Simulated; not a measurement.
The calculation used an electronic-structure code, DFT PBE, scalar-relativistic, plane waves, PAW. Settings: cutoff 420 eV, Γ-centred meshes spaced at most about 0.3 Å⁻¹, and about 0.25 Å⁻¹ or finer for metals (2π included), Gaussian smearing. No spin polarisation.

Each guess is relaxed in cell and atoms at zero pressure, on a coarse mesh first where it starts far from rest and then on a converged one. The steps can't lower the symmetry of the start, but it can rise. Energies are static (0 K, no zero-point motion).

Two unrelaxed guesses for Mg3SeO:

A.

```xyz
5
Lattice="2.5186 1.4541 3.8888 -2.5186 1.4541 3.8888 0.0000 -2.9082 3.8888" Properties=species:S:1:pos:R:3 pbc="T T T"
Mg    0.0000    1.4541    3.8888
Mg   -1.2593   -0.7271    3.8888
Mg    1.2593   -0.7271    3.8888
Se    0.0000    0.0000    0.0000
O     0.0000    0.0000    5.8332
```

B.

```xyz
5
Lattice="4.5132 0.0000 0.0000 -2.2566 3.9086 0.0000 0.0000 0.0000 5.0608" Properties=species:S:1:pos:R:3 pbc="T T T"
Mg    2.8885    0.0000    2.5304
Mg   -1.4443    2.5015    2.5304
Mg    0.8124    1.4070    2.5304
Se    0.0000    0.0000    0.0000
O     0.0000    0.0000    2.5304
```

Problem. Do they relax into the same structure? If not, which is lower?

Solution. No. A ends lower, by 0.46 eV/atom. A: R-3m at 17.1 Å³/atom → R-3m at 17.4 Å³/atom; B: P-62m at 17.9 Å³/atom → P-62m at 26.1 Å³/atom. Counting O or Se atoms around Mg (for each partner element, those within 1.25 times its shortest distance or 1.15 times the sum of covalent radii, where it is the nearest in units of that sum or under 1.3; a plus sign parts groups by distance over the sum of covalent radii), the end of A has Mg 6 and the end of B has Mg 1+2. End of A. Conventional cell: a = 6.080 Å, c = 8.159 Å. Mg has 2 O at 2.22 Å, 2 Se at 3.04 Å, 4 Mg at 3.04 Å, 4 Mg at 3.24 Å and 2 Se at 3.24 Å; Se is surrounded by 6 Mg at 3.04 Å and 6 Mg at 3.24 Å; O has 6 Mg at 2.22 Å. End of B. Conventional cell: a = 5.606 Å, c = 4.802 Å. Around Mg lie 1 O at 1.93 Å and 2 Se at 3.08 Å; around Se lie 2 O at 2.40 Å and 6 Mg at 3.08 Å; O is surrounded by 3 Mg at 1.93 Å and 2 Se at 2.40 Å.

Ends held by symmetry can be saddle points. Neither end is the lowest form computed: that has space group P4mm (No. 99) and lies 115 meV/atom below the better end. Some candidate types were left out of the draw beforehand, so a known form may be missing.
